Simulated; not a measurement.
Input

```yaml
crystal:
  lattice:
    - [2.8228532215, 0.0, 0.0]
    - [-1.4114266107, 2.4446626009, 0.0]
    - [0.0, 0.0, 4.7405427996]
  atoms:
    - { symbol: Pd, position: [0.3333333333, 0.6666666667, 0.25], spin: 0.349 }
    - { symbol: Pd, position: [0.6666666667, 0.3333333333, 0.75], spin: 0.349 }
hamiltonian:
  xc: revpbe
  pseudopotentials:
    kind: paw
    paw:
      Pd: "pseudopotentials/Pd.paw"
basis:
  ecutwfc: 420
  fft_grid_basis: typed
kpoints:
  mp_grid: { grid: [15, 15, 8], shift: [0, 0, 0] }
magnetization:
  spin_polarized: true
scf:
  occupations: { method: fermi_dirac, width: 0.05 }
  lower_state_search: "off"
output:
  stress: true
  write_density: true
  write_potential: true
  elf: true
  volumetric_format: npy
```

and its output:

```
Engine: dft, aarch64-unknown-linux-gnu
Pseudopotentials: kind: paw
Pseudopotential: Pd, paw, valence charge 18, recommended cutoff 420 eV (normal) 
Functional definition: revPBE
  parameter kappa = 1.245
  parameter beta = 0.06672455060314922
  exchange = pbe_x(kappa = kappa, mu = beta*pi^2/3)
  correlation = pbe_c(beta = beta)
Crystal: 2 atoms, lattice volume = 32.714 Å³
Basis set: ecut = 420 eV, 651 PW (Γ)
Bands: 23, of which v1, the nominal top of the filled ones, is band 18 counted from 1 (17 counted from 0)
Symmetry: 24 space group operations
Space group: P63/mmc (ITA 194), of the structure as read, at distance tolerance 3.2e-5 Å
Magnetic group: BNS 194.263 (UNI 1493), of the structure as read, at distance tolerance 3.2e-5 Å
k-points: 135 of 1800
Non-local potential: Pd, projectors of the file, l = 0: 2, l = 1: 2, l = 2: 2, l = 3: 1
PAW form: soft (Blöchl's): semilocal exchange-correlation on the pseudo side does not see the compensation charge
PAW frozen core: Pd, regenerated for the run's functional, and the local potential with it (the file was generated under x = pbe(κ = 0.804, μ = 0.2195149727645171), c = pbe(β = 0.06672455060314922))
PAW one-centre angular grid: Pd, 590 points (default); XC on 64 Gauss nodes
Initial density: superposition of atomic densities (chi_scale 0.1, normalization cell)
Starting moments: Σ|m| = 0.698 μB on 2 of 2 sites
Initial wavefunctions: pseudopotential atomic-orbital guess
Functional: x = revpbe(κ = 1.245, μ = 0.2195149727645171), c = pbe(β = 0.06672455060314922)
SCF iter   1: F=—  HF=-13958.329718 eV  |F-HF|=—  |Δ(HF+E_count)|=         —  Δρ=7.35e-2 (↑7.35e-2 ↓6.89e-2)  dr2=7.01e0  dr2_m=7.10e-3  M=0.590 μB ∫|m|=0.600 μB  β_m=0.30  ethr=3.10e-3  ⟨swp⟩=5.3  Hψ=26096  notcnv=0
spin=Collinear: Kerker preconditioning applied to the charge; magnetization (m = ρ↑ − ρ↓) channel mixes plain (no charge-response kernel on spin).
SCF iter   2: F=—  HF=-13957.149472 eV  |F-HF|=—  |Δ(HF+E_count)|=    1.18e0  Δρ=4.07e-2 (↑4.07e-2 ↓4.03e-2)  dr2=2.29e0  dr2_m=2.59e-3  M=0.606 μB ∫|m|=0.624 μB  β_m=0.30  ethr=3.10e-3  ⟨swp⟩=2.4  Hψ=12445  notcnv=0  defer=84
SCF iter   3: F=—  HF=-13956.620307 eV  |F-HF|=—  |Δ(HF+E_count)|=   5.29e-1  Δρ=1.53e-2 (↑1.27e-2 ↓1.53e-2)  dr2=1.09e-1  dr2_m=1.28e-3  M=0.628 μB ∫|m|=0.651 μB  β_m=1.00  ethr=3.10e-3  ⟨swp⟩=2.1  Hψ=10039  notcnv=0  defer=84
SCF iter   4: F=—  HF=-13956.631686 eV  |F-HF|=—  |Δ(HF+E_count)|=   1.14e-2  Δρ=2.72e-3 (↑2.31e-3 ↓2.72e-3)  dr2=3.83e-3  dr2_m=4.48e-4  M=0.651 μB ∫|m|=0.689 μB  β_m=1.00  ethr=3.04e-4  ⟨swp⟩=2.0  Hψ=13923  notcnv=0  defer=118
SCF iter   5: F=—  HF=-13956.633300 eV  |F-HF|=—  |Δ(HF+E_count)|=   1.61e-3  Δρ=2.11e-3 (↑2.11e-3 ↓1.85e-3)  dr2=1.50e-3  dr2_m=2.11e-4  M=0.671 μB ∫|m|=0.714 μB  β_m=1.00  ethr=1.06e-5  ⟨swp⟩=2.3  Hψ=9506  notcnv=0  defer=118
SCF iter   6: F=—  HF=-13956.634540 eV  |F-HF|=—  |Δ(HF+E_count)|=   1.24e-3  Δρ=7.54e-4 (↑5.41e-4 ↓7.54e-4)  dr2=8.12e-5  dr2_m=9.61e-5  M=0.685 μB ∫|m|=0.730 μB  β_m=1.00  ethr=4.17e-6  ⟨swp⟩=2.0  Hψ=10128  notcnv=0  defer=118
SCF iter   7: F=—  HF=-13956.634711 eV  |F-HF|=—  |Δ(HF+E_count)|=   1.71e-4  Δρ=5.38e-4 (↑4.27e-4 ↓5.38e-4)  dr2=3.96e-5  dr2_m=4.92e-5  M=0.695 μB ∫|m|=0.742 μB  β_m=0.30  ethr=2.26e-7  ⟨swp⟩=1.9  Hψ=7207  notcnv=0  defer=118
Mixer restart at iter 7: flushing history
spin-set hold released at iteration 7 (site moments contracting): the magnetisation degrees of freedom join the quasi-Newton model from the next iteration; the mixer history was flushed
SCF iter   8: F=—  HF=-13956.634884 eV  |F-HF|=—  |Δ(HF+E_count)|=   1.73e-4  Δρ=5.78e-4 (↑4.49e-4 ↓5.78e-4)  dr2=2.85e-5  dr2_m=6.70e-5  M=0.700 μB ∫|m|=0.748 μB  β_m=0.64  ethr=1.10e-7  ⟨swp⟩=1.5  Hψ=7306  notcnv=0  defer=118
SCF iter   9: F=—  HF=-13956.635148 eV  |F-HF|=—  |Δ(HF+E_count)|=   2.63e-4  Δρ=4.92e-4 (↑4.92e-4 ↓4.29e-4)  dr2=3.00e-6  dr2_m=6.30e-5  M=0.718 μB ∫|m|=0.769 μB  β_m=0.82  ethr=7.91e-8  ⟨swp⟩=2.0  Hψ=10991  notcnv=0  defer=118
SCF iter  10: F=—  HF=-13956.635192 eV  |F-HF|=—  |Δ(HF+E_count)|=   4.47e-5  Δρ=2.04e-4 (↑6.31e-5 ↓2.04e-4)  dr2=8.46e-6  dr2_m=4.54e-6  M=0.731 μB ∫|m|=0.785 μB  β_m=0.79  ethr=8.34e-9  ⟨swp⟩=2.2  Hψ=11186  notcnv=0  defer=118
SCF iter  11: F=—  HF=-13956.635193 eV  |F-HF|=—  |Δ(HF+E_count)|=   9.26e-7  Δρ=1.87e-5 (↑1.36e-5 ↓1.87e-5)  dr2=2.06e-7  dr2_m=1.58e-8  M=0.735 μB ∫|m|=0.790 μB  β_m=0.89  ethr=8.34e-9  ⟨swp⟩=2.0  Hψ=10734  notcnv=0  defer=118
iter 12 did not close the SCF: its close was put off for a magnetic moment that had not settled (scf_convergence_deferred on its scf_iter line)
SCF iter  12: F=-13956.635193 eV  HF=-13956.635193 eV  |F-HF|=7.09e-9  |Δ(HF+E_count)|=   1.53e-7  Δρ=8.93e-6 (↑5.76e-6 ↓8.93e-6)  dr2=5.23e-8  dr2_m=3.28e-9  M=0.735 μB ∫|m|=0.790 μB  β_m=0.95  ethr=2.78e-10  ⟨swp⟩=8.2  Hψ=32410  notcnv=0
SCF iter  13: F=-13956.635193 eV  HF=-13956.635193 eV  |F-HF|=8.42e-10  |Δ(HF+E_count)|=   1.87e-8  Δρ=1.34e-6 (↑1.29e-6 ↓1.34e-6)  dr2=2.17e-9  dr2_m=8.41e-11  M=0.735 μB ∫|m|=0.790 μB  ethr=1.45e-10  ⟨swp⟩=4.2  Hψ=31031  notcnv=0
SCF 1 converged in 13 iterations: F = -13956.635193 eV  dr2 = 2.17e-9
SCF converged after 13 iterations
Magnetization: 0.7353 μB (18.3676 up, 17.6324 down)
Absolute magnetization: 0.7900 μB (∫|ρ↑−ρ↓|, with the PAW one-centre terms)
Spin contamination: 0.0025 ħ² per cell (⟨S²⟩ above its minimum at these occupations)
Per-site moments (μB) at R_I (Å): [(0.37994729436192026, 1.1644269538511882), (0.3799472943619203, 1.1644269538511882)]
Free energy (F): -13956.635193 eV
Harris-Foulkes:  -13956.635193 eV  (|F-HF|=8.42e-10)
Internal energy: -13956.602165 eV  (E = F + TS)
E sigma→0 (E₀):  -13956.618679 eV
Entropy (-TS):   -0.033029 eV (-16.514 meV/atom)
Fermi energy:    17.319696 eV
--- Per-component energies (eV) ---
  E_band       = -350.768677
  E_kinetic    = 1024.353299
  E_local      = -3788.958181  (includes V_loc(G=0)·N_el)
  E_nonlocal   = 433.858075
  E_hartree    = 1529.590448
  E_xc         = -336.042080
  E_vxc        = -420.911176  (∫ρ·V_xc dr)
  E_paw        = -7511.540201  (= ΣΔE_a)
  E_vpaw       = -658.288915  (= ΣTr[D̂ρ^β])
  E_aug_tail   = 0.000375  (compensation charges beyond the density's cutoff)
  E_ewald      = -5307.707575
  E_core_change = -0.156323  (= ΣΔE_core)
  E_smearing   = -0.033029  (= −TS)
  E_closure    = -0.000000  (closes the sum)
  Σ components = -13956.635193   (vs F -13956.635193, Δ=0.00e0)
--- Stress (GPa, compression-positive) ---
       -4.788670       0.000000       0.000000
        0.000000      -4.788670       0.000000
        0.000000       0.000000      -5.844080
  P = ⅓ Tr σ = -5.1405 GPa (-51.405 kbar)
--- Band table (eV; the first three rows and the last of 270) ---
  k-point 0 ↑: bands = ["-66.6682", "-66.6390", "-32.4678", "-32.2981", "-32.2981", "-32.2636", "-32.2636", "-32.2111", "10.9270", "12.6349", "14.6001", "14.8324", "14.8324", "15.1153", "15.1153", "15.7784", "15.7784", "16.9466", "16.9466", "18.3294", "23.3706", "34.2216", "35.4894"]
  k-point 1 ↑: bands = ["-66.6671", "-66.6401", "-32.4581", "-32.2968", "-32.2968", "-32.2649", "-32.2649", "-32.2210", "11.0508", "12.6538", "14.5718", "14.8079", "14.8079", "15.0815", "15.0815", "15.8609", "15.8609", "16.9295", "16.9295", "17.7196", "24.1802", "33.9518", "35.5850"]
  k-point 2 ↑: bands = ["-66.6640", "-66.6433", "-32.4306", "-32.2930", "-32.2930", "-32.2687", "-32.2687", "-32.2492", "11.4047", "12.6888", "14.5098", "14.7689", "14.7689", "14.9953", "14.9953", "16.0642", "16.0642", "16.5359", "16.8681", "16.8681", "25.9701", "33.3813", "35.2978"]
  k-point 134 ↓: bands = ["-66.3160", "-66.3160", "-32.1555", "-32.1555", "-32.1211", "-32.1211", "-31.9729", "-31.9729", "13.9423", "13.9423", "14.3171", "14.3171", "15.0291", "15.0291", "15.8754", "15.8754", "17.2952", "17.2952", "23.9611", "23.9611", "25.5747", "25.5747", "26.0359"]
```

Time and hardware: the revPBE equation of state behind this (2 atoms in its input) needed 7.2 s of wall time on 2 threads (processor not recorded). The program was a development build.
